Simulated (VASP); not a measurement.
# Si8H in VASP: a series of runs

One slab, Si8H, is run at these levels: PBE, PBE+D3(BJ); tasks: work function.

All numbers are computed with VASP 6.6.1; they aren't measurements. Logs are shortened: lines on timing, memory, paths and dates and some standing lists are left out, and cuts for length are marked.

### 1 The slab as given

The cell holds a slab with vacuum, 9 atoms: a = 3.867 Å, b = 3.867 Å, c = 30.480 Å, α = 90.00°, β = 90.00°, γ = 120.00°.

The cell was built by a generator and needn't be a form met in nature.

### 2 Work function, PBE

INCAR

```
PREC     = Accurate       # precision mode
ENCUT    = 520            # plane-wave cutoff, eV
EDIFF    = 1E-6           # SCF threshold, eV
ISMEAR   = 0              # smearing method
SIGMA    = 0.05           # smearing width, eV
LREAL    = False          # projectors in reciprocal space
LASPH    = True           # aspherical terms in the spheres
NELM     = 80             # most SCF steps
ALGO     = Normal         # electronic algorithm
ISIF     = 2              # what is computed and relaxed
LWAVE    = False          # write WAVECAR
LCHARG   = True           # write CHGCAR
LDIPOL   = True         
IDIPOL   = 3            
DIPOL    = 0.5 0.5 0.500
GGA      = PE             # functional
LVHAR    = True         
LVACPOTAV= True         
KPAR     = 2
```

KPOINTS

```
Automatic mesh
0
Gamma
  10 10 1
```

POSCAR

```
Si8H                                    
1.0
    3.8668983000      0.0000000000      0.0000000000
   -1.9334491000      3.3488322000      0.0000000000
    0.0000000000      0.0000000000     30.4797357100
  Si              H             
     8     1
Direct
     0.0000000000000000    0.0000000000000000    0.3576167189374000
     0.6666669999999968    0.3333330000000032    0.3825777968816091
     0.6666669999999968    0.3333330000000032    0.4601685761205288
     0.3333330000000032    0.6666669999999968    0.4860594036192795
     0.3333330000000032    0.6666669999999968    0.5639614832920321
     0.0000000000000000    0.0000000000000000    0.5893795568590001
     0.0000000000000000    0.0000000000000000    0.6676792240403648
     0.6666669999999968    0.3333330000000032    0.6882087272074483
     1.0000000000000000    0.0000000000000000    0.3082724530423439
```

Potentials or basis: VASP PAW PBE potentials, release 64 (Si, H).

Run with:

```sh
> cat potpaw_PBE.64/Si/POTCAR potpaw_PBE.64/H/POTCAR > POTCAR
> mpirun -np 2 vasp_std > vasp.out
```

OUTCAR:

```text
PREC = Accurate
   ENCUT = 520
   EDIFF = 1E-6
   ISMEAR = 0
   LREAL = False
   LASPH = True
   NELM = 80
   ISIF = 2
   GGA = PE

 ion  position               nearest neighbor table
   1  0.000  0.000  0.358-   9 1.50   2 2.36   2 2.36   2 2.36
   2  0.667  0.333  0.383-   1 2.36   1 2.36   1 2.36   3 2.36
   3  0.667  0.333  0.460-   2 2.36   4 2.37   4 2.37   4 2.37
   4  0.333  0.667  0.486-   3 2.37   3 2.37   3 2.37   5 2.37
   5  0.333  0.667  0.564-   6 2.36   6 2.36   6 2.36   4 2.37
   6  0.000  0.000  0.589-   5 2.36   5 2.36   5 2.36   7 2.39
   7  0.000  0.000  0.668-   8 2.32   8 2.32   8 2.32   6 2.39
   8  0.667  0.333  0.688-   7 2.32   7 2.32   7 2.32
   9  0.000  0.000  0.308-   1 1.50

  LATTYP: Found a hexagonal cell.
 ALAT       =     3.8668983000
 C/A-ratio  =     7.8822180842

  Lattice vectors:

 A1 = (   3.8668983000,   0.0000000000,   0.0000000000)
 A2 = (  -1.9334491000,   3.3488322000,   0.0000000000)
 A3 = (   0.0000000000,   0.0000000000,  30.4797357100)

Analysis of symmetry for initial positions (statically):
=====================================================================
 Subroutine PRICEL returns:
 Original cell was already a primitive cell.

 Routine SETGRP: Setting up the symmetry group for a
 hexagonal supercell.

 Subroutine GETGRP returns: Found  6 space group operations
 (whereof  6 operations were pure point group operations)
 out of a pool of 24 trial point group operations.

The static configuration has the point symmetry C_3v.

Analysis of symmetry for dynamics (positions and initial velocities):
=====================================================================
 Subroutine PRICEL returns:
 Original cell was already a primitive cell.

 Routine SETGRP: Setting up the symmetry group for a
 hexagonal supercell.

 Subroutine GETGRP returns: Found  6 space group operations
 (whereof  6 operations were pure point group operations)
 out of a pool of 24 trial point group operations.

The dynamic configuration has the point symmetry C_3v.

 Subroutine INISYM returns: Found  6 space group operations
 (whereof  6 operations are pure point group operations),
 and found     1 'primitive' translations

----------------------------------------------------------------------------------------

                                     Primitive cell

[... 105 lines left out ...]
   NUPDOWN=      -1.0000    fix difference up-down
   EMIN   =  10.00;   EMAX   =-10.00  energy-range for DOS
   EFERMI =   0.00;   METHOD = LEGACY
   ISMEAR =     0;   SIGMA  =   0.05  broadening in eV -4-tet -1-fermi 0-gaus
   EFERMI_NEDOS =   21; number of points for ismear=-14 and -15
   IALGO  =     38    algorithm
   IMIX   =      4    mixing-type and parameters
     AMIX     =   0.40;   BMIX     =  1.00
     AMIX_MAG =   1.60;   BMIX_MAG =  1.00
  volume/ion in A,a.u.               =      43.86       295.95
  Fermi-wavevector in a.u.,A,eV,Ry     =   0.715853  1.352766  6.972240  0.512445
  Thomas-Fermi vector in A             =   1.804121
   LORBIT       =      0    0 simple, 1 ext, 2 COOP (PROOUT), +10 PAW based schemes
   GGA     = PE    functional components
   LHFCALC =     F    Hartree Fock is set to
   AEXX    =    0.0000 exact exchange contribution
   IVDW    =     0    specifies the selected vdW correction
   LEPSILON=     F    determine dielectric tensor
   LRPA    =     F    only Hartree local field effects (RPA)
 non-spin polarized calculation
 Gauss-broadening in eV      SIGMA  =   0.05
  energy-cutoff  :      520.00
  volume of cell :      394.70
 maximum number of plane-waves:     10681
 NGX is ok and might be reduce to    30
   NGX = 15   NGY = 15   NGZ =113

 dipolmoment           0.000000      0.000000     -0.052950 electrons x Angstroem

 number of electron      33.0000003 magnetization

 dipolmoment           0.000000      0.000000      0.016168 electrons x Angstroem

 Free energy of the ion-electron system (eV)
  ---------------------------------------------------
  ext. energy  EPLUGINS =         0.00000000
  ---------------------------------------------------
  free energy    TOTEN  =       -45.42141211 eV

  energy without entropy =      -45.41616871  energy(sigma->0) =      -45.41879041

 E-fermi :  -0.1692     XC(G=0):  -4.4186

 val. band max:       -0.2265466563   @ k =   0.3000   0.2000   0.0000
 cond. band min:      -0.1653309728   @ k =   0.3000   0.0000   0.0000
 fundamental gap:      0.0612156835
 Fermi energy:        -0.1691650234

 k-point     1 :       0.0000    0.0000    0.0000
  band No.  band energies     occupation
      1     -12.1074      2.00000
      2     -11.6828      2.00000
      3     -10.9997      2.00000
      4     -10.2596      2.00000
      5      -6.9197      2.00000
      6      -5.6543      2.00000
[... 325 lines left out ...]
     20       2.3501      0.00000
     21       3.3178      0.00000

------------------------ aborting loop because EDIFF is reached ----------------------------------------

  FORCE on cell =-STRESS in cart. coord.  units (eV):
  Direction    XX          YY          ZZ          XY          YZ          ZX
  --------------------------------------------------------------------------------------
  -------------------------------------------------------------------------------------
  Total        0.6222825      0.6222825     -0.0370384      0.0000000      0.0000000     -0.0000000
  in kB        2.5259854      2.5259854     -0.1503474      0.0000000      0.0000000     -0.0000000
  external PRESSURE =       1.6338745 kB  Pullay stress =       0.0000000 kB

 VOLUME and BASIS-vectors are now :
 -----------------------------------------------------------------------------
  energy-cutoff  :      520.00
  volume of cell :      394.70
      direct lattice vectors                 reciprocal lattice vectors
     3.866898300  0.000000000  0.000000000     0.258605198  0.149305775  0.000000000
    -1.933449100  3.348832200  0.000000000     0.000000000  0.298611558  0.000000000
     0.000000000  0.000000000 30.479735710     0.000000000  0.000000000  0.032808683

 POSITION                                       TOTAL-FORCE (eV/Angst)
 -----------------------------------------------------------------------------------
      0.00000      0.00000     10.90006        -0.000000     -0.000000      0.001395
      1.93345      1.11628     11.66087         0.000000      0.000000      0.003518
      1.93345      1.11628     14.02582         0.000000     -0.000000      0.002103
     -0.00000      2.23256     14.81496         0.000000     -0.000000     -0.004456
     -0.00000      2.23256     17.18940        -0.000000     -0.000000      0.002851
      0.00000      0.00000     17.96413        -0.000000     -0.000000     -0.000942
      0.00000      0.00000     20.35069        -0.000000      0.000000     -0.002007
      1.93345      1.11628     20.97642        -0.000000      0.000000      0.000283
      0.00000      0.00000      9.39606        -0.000000     -0.000000     -0.002746
 -----------------------------------------------------------------------------------
    total drift:                               -0.000068      0.000039      0.000035

  FREE ENERGIE OF THE ION-ELECTRON SYSTEM (eV)
  ---------------------------------------------------
  free  energy   TOTEN  =       -45.4214121125 eV

  energy  without entropy=      -45.4161687075  energy(sigma->0) =      -45.41879041

 vacuum level on the upper side and lower side of the slab         4.426         4.199
```

OSZICAR:

```text
N       E                     dE             d eps       ncg     rms          rms(c)
DAV:   1     0.165191339803E+03    0.16519E+03   -0.10779E+04   588   0.114E+03
DAV:   2    -0.315020389042E+02   -0.19669E+03   -0.19196E+03   855   0.195E+02
DAV:   3    -0.459251827292E+02   -0.14423E+02   -0.14230E+02   684   0.553E+01
[... 17 lines left out ...]
DAV:  21    -0.454214030367E+02   -0.23787E-04   -0.12034E-06   507   0.484E-03    0.156E-03
DAV:  22    -0.454214060530E+02   -0.30163E-05   -0.16050E-07   459   0.217E-03    0.142E-03
DAV:  23    -0.454214094463E+02   -0.33933E-05   -0.15613E-07   434   0.191E-03    0.115E-03
DAV:  24    -0.454214112718E+02   -0.18256E-05   -0.10030E-07   414   0.129E-03    0.535E-04
DAV:  25    -0.454214121125E+02   -0.84072E-06   -0.26009E-08   389   0.896E-04
   1 F= -.45421412E+02 E0= -.45418790E+02  d E =-.524341E-02
```

stdout:

```text
POSCAR found type information on POSCAR SiH
 POSCAR found :  2 types and       9 ions
 scaLAPACK will be used
 LDA part: xc-table for (Slater+PW92), standard interpolation
 POSCAR, INCAR and KPOINTS ok, starting setup
 FFT: planning ... GRIDC
 FFT: planning ... GRID_SOFT
 FFT: planning ... GRID
 WAVECAR not read
 entering main loop
 -----------------------------------------------------------------------------
|                                                                             |
|           W    W    AA    RRRRR   N    N  II  N    N   GGGG   !!!           |
|           W    W   A  A   R    R  NN   N  II  NN   N  G    G  !!!           |
|           W    W  A    A  R    R  N N  N  II  N N  N  G       !!!           |
|           W WW W  AAAAAA  RRRRR   N  N N  II  N  N N  G  GGG   !            |
|           WW  WW  A    A  R   R   N   NN  II  N   NN  G    G                |
|           W    W  A    A  R    R  N    N  II  N    N   GGGG   !!!           |
|                                                                             |
|     Did not find any points to average over, which means that no vacuum     |
|     field-free region was found. Please increase the size of  your cell     |
|     in the dimension of the dipole correction to obtain accurate            |
|     workfunction values.                                                    |
|                                                                             |
 -----------------------------------------------------------------------------
```

Run time: 99 s. Hardware: 2 MPI ranks of Intel Xeon Platinum 8488C (Sapphire Rapids), shared host; peak memory 0.54 GiB.

Results:

| Property | Result |
| --- | --- |
| Free energy | -45.4214 eV |
| Largest force | 0.004 eV/Å |
| Band gap on the k mesh | none (metal or under the smearing width) |
| Work function of the upper face | 4.60 eV |
| Work function of the lower face | 4.37 eV |

Forces on the atoms (eV/Å):
```
Si   0.000  0.000  0.001
Si   0.000  0.000  0.004
Si   0.000  0.000  0.002
Si   0.000  0.000 -0.004
Si   0.000  0.000  0.003
Si   0.000  0.000 -0.001
Si   0.000  0.000 -0.002
Si   0.000  0.000  0.000
H    0.000  0.000 -0.003
```

Levels at points of the mesh, in eV from the Fermi level:
| k point | band 13 | band 14 | band 15 | band 16 | band 17 | band 18 | band 19 | band 20 |
| --- | --- | --- | --- | --- | --- | --- | --- | --- |
| (0.00, 0.00, 0.00) | -0.77 | -0.77 | -0.41 | -0.41 | 0.39 | 1.29 | 1.58 | 1.97 |
| (0.50, 0.00, 0.00) | -2.62 | -2.21 | -2.10 | -1.62 | -0.21 | 0.63 | 1.01 | 1.35 |

### 3 Work function, PBE+D3(BJ)

Edit INCAR of step 2 so:

```diff
@@ -3,4 +3,4 @@
 EDIFF    = 1E-6           # SCF threshold, eV
-ISMEAR   = 0              # smearing method
-SIGMA    = 0.05           # smearing width, eV
+ISMEAR   = 1              # smearing method
+SIGMA    = 0.1            # smearing width, eV
 LREAL    = False          # projectors in reciprocal space
@@ -16,2 +16,3 @@
 GGA      = PE             # functional
+IVDW     = 12             # dispersion correction
 LVHAR    = True
```

KPOINTS is that of step 2.

POSCAR is that of step 2.

Potentials or basis: VASP PAW PBE potentials, release 64 (Si, H).

Run with:

```sh
> cat potpaw_PBE.64/Si/POTCAR potpaw_PBE.64/H/POTCAR > POTCAR
> mpirun -np 2 vasp_std > vasp.out
```

OUTCAR:

```text
PREC = Accurate
   ENCUT = 520
   EDIFF = 1E-6
   ISMEAR = 1
   LREAL = False
   LASPH = True
   NELM = 80
   ISIF = 2
   GGA = PE
   IVDW = 12
 IVDW          = 12

 ion  position               nearest neighbor table
   1  0.000  0.000  0.358-   9 1.50   2 2.36   2 2.36   2 2.36
   2  0.667  0.333  0.383-   1 2.36   1 2.36   1 2.36   3 2.36
   3  0.667  0.333  0.460-   2 2.36   4 2.37   4 2.37   4 2.37
   4  0.333  0.667  0.486-   3 2.37   3 2.37   3 2.37   5 2.37
   5  0.333  0.667  0.564-   6 2.36   6 2.36   6 2.36   4 2.37
   6  0.000  0.000  0.589-   5 2.36   5 2.36   5 2.36   7 2.39
   7  0.000  0.000  0.668-   8 2.32   8 2.32   8 2.32   6 2.39
   8  0.667  0.333  0.688-   7 2.32   7 2.32   7 2.32
   9  0.000  0.000  0.308-   1 1.50

[... 551 lines left out ...]
 -----------------------------------------------------------------------------
  energy-cutoff  :      520.00
  volume of cell :      394.70
      direct lattice vectors                 reciprocal lattice vectors
     3.866898300  0.000000000  0.000000000     0.258605198  0.149305775  0.000000000
    -1.933449100  3.348832200  0.000000000     0.000000000  0.298611558  0.000000000
     0.000000000  0.000000000 30.479735710     0.000000000  0.000000000  0.032808683

 POSITION                                       TOTAL-FORCE (eV/Angst)
 -----------------------------------------------------------------------------------
      0.00000      0.00000     10.90006        -0.000000      0.000000      0.079769
      1.93345      1.11628     11.66087        -0.000000      0.000000      0.070355
      1.93345      1.11628     14.02582        -0.000000     -0.000000      0.016082
     -0.00000      2.23256     14.81496        -0.000000     -0.000000      0.000690
     -0.00000      2.23256     17.18940         0.000000     -0.000000      0.005627
      0.00000      0.00000     17.96413         0.000000      0.000000     -0.012165
      0.00000      0.00000     20.35069        -0.000000     -0.000000     -0.077022
      1.93345      1.11628     20.97642        -0.000000      0.000000     -0.093958
      0.00000      0.00000      9.39606        -0.000000     -0.000000      0.010622
 -----------------------------------------------------------------------------------
    total drift:                               -0.000068      0.000039      0.000034

  FREE ENERGIE OF THE ION-ELECTRON SYSTEM (eV)
  ---------------------------------------------------
  free  energy   TOTEN  =       -47.6254795940 eV

  energy  without entropy=      -47.6243026364  energy(sigma->0) =      -47.62508727

 vacuum level on the upper side and lower side of the slab         4.424         4.201
```

OSZICAR:

```text
N       E                     dE             d eps       ncg     rms          rms(c)
DAV:   1     0.165194047711E+03    0.16519E+03   -0.10779E+04   588   0.114E+03
DAV:   2    -0.315009363576E+02   -0.19669E+03   -0.19196E+03   855   0.195E+02
DAV:   3    -0.459234455123E+02   -0.14423E+02   -0.14228E+02   684   0.553E+01
[... 18 lines left out ...]
DAV:  22    -0.454195504160E+02   -0.96213E-05   -0.43394E-07   447   0.292E-03    0.165E-03
DAV:  23    -0.454195523129E+02   -0.18969E-05   -0.12456E-07   454   0.170E-03    0.138E-03
DAV:  24    -0.454195546405E+02   -0.23275E-05   -0.10792E-07   404   0.171E-03    0.888E-04
DAV:  25    -0.454195559407E+02   -0.13002E-05   -0.89417E-08   409   0.140E-03    0.509E-04
DAV:  26    -0.454195562486E+02   -0.30797E-06   -0.14988E-08   359   0.711E-04
   1 F= -.47625480E+02 E0= -.47625087E+02  d E =-.117696E-02
```

Run time: 1.7 min. Hardware: 2 MPI ranks of Intel Xeon Platinum 8488C (Sapphire Rapids), shared host; peak memory 0.54 GiB.

Results:

```yaml
Free_energy: -47.6255 eV
Largest_force: 0.094 eV/Å
Band_gap_on_the_k_mesh: none (metal or under the smearing width)
Dispersion_energy_per_atom: -0.245 eV
Work_function_of_the_upper_face: 4.60 eV
Work_function_of_the_lower_face: 4.38 eV
```

Forces on the atoms (eV/Å):
```
Si   0.000  0.000  0.080
Si   0.000  0.000  0.070
Si   0.000  0.000  0.016
Si   0.000  0.000  0.001
Si   0.000  0.000  0.006
Si   0.000  0.000 -0.012
Si   0.000  0.000 -0.077
Si   0.000  0.000 -0.094
H    0.000  0.000  0.011
```

Levels at points of the mesh, in eV from the Fermi level:
| k point | band 14 | band 15 | band 16 | band 17 | band 18 | band 19 |
| --- | --- | --- | --- | --- | --- | --- |
| (0.00, 0.00, 0.00) | -0.76 | -0.40 | -0.40 | 0.40 | 1.29 | 1.59 |
| (0.50, 0.00, 0.00) | -2.20 | -2.10 | -1.62 | -0.21 | 0.64 | 1.02 |

[end of part 1 of 3]
